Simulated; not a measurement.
**MoSe2: how the settings move a single-point run**

How sensitive is a single-point run of MoSe2 to its settings? A reference run comes first, then six runs with altered input. The cell is built on a prototype (CdI2 type) and needn't be the phase found in nature.

Method: reference: DFT, PBEsol, plane waves, PAW.

1 further run of the same task is left out (it didn't finish).

**1. The structure to begin with**

The structure is trigonal, space group P-3m1 (No. 164). The conventional cell has a = 3.303 Å, b = 3.303 Å, c = 6.520 Å, α = 90.00°, β = 90.00°, γ = 120.00°. Around Mo (site symmetry -3m) lie 6 Se at 2.54 Å. Se (site symmetry 3m) has 3 Mo at 2.54 Å as nearest neighbours.

Coordinates:

```xyz
3
Lattice="3.3029 0.0000 0.0000 -1.6514 2.8604 0.0000 0.0000 0.0000 6.5201" Properties=species:S:1:pos:R:3 pbc="T T T"
Mo    0.0000    0.0000    0.0000
Se    0.0000    1.9069    1.6849
Se    1.6514    0.9535    4.8351
```

**2. Reference**

Contents of input.yaml:

```yaml
crystal:
  lattice:
    - [3.3028517916, 0.0, 0.0]
    - [-1.6514258958, 2.8603535564, 0.0]
    - [0.0, 0.0, 6.5200580427]
  atoms:
    - { symbol: Mo, position: [0.0, 0.0, 0.0] }
    - { symbol: Se, position: [0.3333333333, 0.6666666667, 0.2584225787] }
    - { symbol: Se, position: [0.6666666667, 0.3333333333, 0.7415774213] }
kpoints:
  mp_grid: { grid: [6, 6, 4] }
hamiltonian:
  xc: pbesol
scf:
  occupations: { method: fermi_dirac, width: 0.02 }
  n_extra_bands: 4
output:
  forces: true
  stress: true
  eigenvalues: true
```

The run is started by

```console
dft run input.yaml --threads 4 --pin off --max-ram 3686MiB --backend cpu --events-out ev --progress --plain --runs-dir out
```

**3. Changed: mp_grid.grid [4, 4, 4]**

input.yaml, as its differences from that of step 2:

```diff
@@ -10,3 +10,3 @@
 kpoints:
-  mp_grid: { grid: [6, 6, 4] }
+  mp_grid: { grid: [4, 4, 4] }
 hamiltonian:
```

**4. Variant: ecutwfc 250**

input.yaml, as its differences from that of step 2:

```diff
@@ -20 +20,3 @@
   eigenvalues: true
+basis:
+  ecutwfc: 250
```

**5. Variant: occupations.method cold, occupations.width 0.001**

input.yaml, as its differences from that of step 2:

```diff
@@ -14,3 +14,3 @@
 scf:
-  occupations: { method: fermi_dirac, width: 0.02 }
+  occupations: { method: cold, width: 0.001 }
   n_extra_bands: 4
```

**6. Changing settings: dr2_threshold 1.0e-12**

input.yaml, as its differences from that of step 2:

```diff
@@ -16,2 +16,4 @@
   n_extra_bands: 4
+  convergence: { dr2_threshold: 1.0e-12 }
+  max_iter: 77
 output:
```

**7. Changed: occupations.method cold, occupations.width 0.2**

input.yaml, as its differences from that of step 2:

```diff
@@ -14,3 +14,3 @@
 scf:
-  occupations: { method: fermi_dirac, width: 0.02 }
+  occupations: { method: cold, width: 0.2 }
   n_extra_bands: 4
```

**8. Changed: occupations.width 0.2**

input.yaml, as its differences from that of step 2:

```diff
@@ -14,3 +14,3 @@
 scf:
-  occupations: { method: fermi_dirac, width: 0.02 }
+  occupations: { method: fermi_dirac, width: 0.2 }
   n_extra_bands: 4
```

What does the calculation give? Wanted: for each run, ending; energy change; pressure; gap; force.

The runs gave:

```csv
run,ending,energy change,pressure (GPa),gap (eV),force (eV/Å),cycles,time
reference,converged,0,-2.1,0.00,0.02,6,1.4 s
"1: mp_grid.grid [4, 4, 4]",converged,+34.4 meV/atom,-2.4,0.00,0.06,7,1.1 s
2: ecutwfc 250,converged,+445.5 meV/atom,-2.4,0.00,0.06,7,0.96 s
"3: occupations.method cold, occupations.width 0.001",converged,+0.1 meV/atom (σ→0),-2.2,0.00,0.01,11,1.8 s
4: dr2_threshold 1.0e-12,converged,0.0 meV/atom,-2.1,0.00,0.02,9,1.6 s
"5: occupations.method cold, occupations.width 0.2",converged,-0.9 meV/atom (σ→0),-2.2,0.00,0.03,6,1.3 s
6: occupations.width 0.2,converged,+5.2 meV/atom (σ→0),-1.8,0.00,0.01,6,1.4 s
```

Residual by cycle in the longest SCF loop of each run; runs are numbered as in the table. The quantity is the density residual dr2, in eV.

```csv
cycle,reference,run 1,run 2,run 3,run 4,run 5,run 6
1,0.0168,0.0096,0.0948,0.0154,0.0168,0.0161,0.0138
2,0.00286,0.00149,0.027,0.0121,0.00286,0.0151,0.00378
3,4.1e-5,8.5e-4,0.0022,0.00892,4.1e-5,0.00157,3.0e-5
4,1.7e-5,8.8e-5,1.3e-4,0.00954,1.7e-5,6.4e-6,1.1e-5
5,4.4e-7,1.5e-5,3.2e-6,0.0064,4.4e-7,7.8e-7,2.2e-7
6,5.8e-8,7.1e-7,1.0e-7,0.003,5.8e-8,3.6e-8,1.2e-8
7,-,3.1e-8,1.2e-8,4.9e-4,1.1e-9,-,-
8,-,-,-,3.4e-5,2.1e-11,-,-
9,-,-,-,4.4e-6,6.0e-13,-,-
10,-,-,-,3.3e-7,-,-,-
11,-,-,-,8.9e-8,-,-,-
```

Run 2 ran under the cutoff that the potentials recommend, as the log warns, so basis error is mixed into its values, and swamps them where the cutoff is far short. The reference has no spin polarisation; with Mo present, a magnetic state may lie lower.

Time and hardware: 7 timed runs behind this (inputs of 3 atoms) took 0.96 to 1.8 s of wall time each (median 1.4 s), on 4 threads of Arm Neoverse N1. Of these: PBEsol single point, 1.4 s. The hosts were shared, so the times are rough. The program was a development build.
